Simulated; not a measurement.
# SrO (PbO type): a single-point run

Wanted: a converged single-point run for SrO (PbO type), and a check of what comes out. The structure is shown as the input types it.

Computed with an electronic-structure code (DFT PBE, scalar-relativistic, plane waves, PAW, unless a step's input says otherwise).

1 further run of the same task is left out (set aside as unsound or not needed). Runs told in other sessions of the task aren't counted.

### 1 The starting structure

The structure is tetragonal, space group P4/nmm (No. 129). The conventional cell has a = 8.478 Å, b = 8.478 Å, c = 6.797 Å, α = 90.00°, β = 90.00°, γ = 90.00°.

Coordinates:

```xyz
4
Lattice="8.4780 0.0000 0.0000 0.0000 8.4780 0.0000 0.0000 0.0000 6.7966" Properties=species:S:1:pos:R:3 pbc="T T T"
Sr    4.2390    0.0000    1.8376
Sr    0.0000    4.2390    4.9590
O     0.0000    0.0000    0.0000
O     4.2390    4.2390    0.0000
```

### 2 The calculation

File input.yaml:

```yaml
crystal:
  lattice:
    - [8.47801853, 0.0, 0.0]
    - [0.0, 8.47801853, 0.0]
    - [0.0, 0.0, 6.79663667]
  atoms:
    - { symbol: Sr, position: [0.5, 0.0, 0.2703680608] }
    - { symbol: Sr, position: [0.0, 0.5, 0.7296319392] }
    - { symbol: O, position: [0.0, 0.0, 0.0] }
    - { symbol: O, position: [0.5, 0.5, 0.0] }
basis:
  ecutwfc: 420
  ecutrho_ratio: 4
kpoints:
  mp_grid: { grid: [8, 8, 10] }
hamiltonian:
  xc: pbe
scf:
  occupations: { method: gaussian, width: 0.05 }
  max_iter: 60
output:
  forces: true
  stress: true
```

Run with:

```sh
dft run input.yaml --threads 2 --pin off --max-ram 2662MiB --backend cpu --events-out ev --progress --plain --runs-dir out
```

What happens when this is run?

The run converged and reported no error. Convergence says nothing about whether the input makes sense.

A unit slip: numbers in bohr are taken as ångström. The shortest distance in the input is 4.62 Å, between atoms 1 (Sr) and 3 (O).

What to do: convert the lengths to the unit that the input reads.

Cost: of two timed runs behind this (inputs of 4 atoms), the shorter took 27 s of wall time and the longer 40 s, on 2 threads of Arm Neoverse V1. For example: PBE single point, 27 s. The hosts were shared with other jobs. The program was a development build.
